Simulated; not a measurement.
**RaS (rocksalt): a single-point run**

The task is a single-point run on RaS (rocksalt). The structure is shown as the input types it.

Method: DFT r2SCAN, scalar-relativistic, plane waves, PAW.

1 further run of the same task is left out (it didn't finish).

## (1) The starting structure

Symmetry: Fm-3m, No. 225, cubic system. Conventional cell: a = 12.514 Å, b = 12.514 Å, c = 12.514 Å, α = 90.00°, β = 90.00°, γ = 90.00°.

Structure file:

```xyz
2
Lattice="0.0000 6.2572 6.2572 6.2572 0.0000 6.2572 6.2572 6.2572 0.0000" Properties=species:S:1:pos:R:3 pbc="T T T"
Ra    6.2572    6.2572    6.2572
S     0.0000    0.0000    0.0000
```

## (2) The calculation

Input file input.yaml:

```yaml
crystal:
  lattice:
    - [0.0, 6.25720526, 6.25720526]
    - [6.25720526, 0.0, 6.25720526]
    - [6.25720526, 6.25720526, 0.0]
  atoms:
    - { symbol: Ra, position: [0.5, 0.5, 0.5] }
    - { symbol: S, position: [0.0, 0.0, 0.0] }
basis:
  ecutwfc: 600
  ecutrho_ratio: 5
kpoints:
  mp_grid: { grid: [6, 6, 6] }
hamiltonian:
  xc: r2scan
scf:
  occupations: { method: gaussian, width: 0.05 }
  max_iter: 50
output:
  forces: true
  stress: true
```

Command:

```
> dft run input.yaml --threads 2 --pin off --max-ram 3072MiB --backend cpu --events-out ev --progress --plain --runs-dir out
```

**Question.** How will this run end, and is anything wrong with its input?

This run ends as converged. Convergence says nothing about whether the input makes sense.

A unit slip: numbers in bohr are taken as ångström. The shortest distance in the input is 6.26 Å, between atoms 1 (Ra) and 2 (S).

The cure: divide the lengths by 1.8897.

Of two timed runs behind this (inputs of 2 atoms), the shorter needed 3.1 s of wall time and the longer 48 s, on 2 threads of AMD EPYC 7R43 (Zen 3). For example: r2SCAN single point, 3.1 s. The hosts were shared, so the times are rough. The program was a development build.
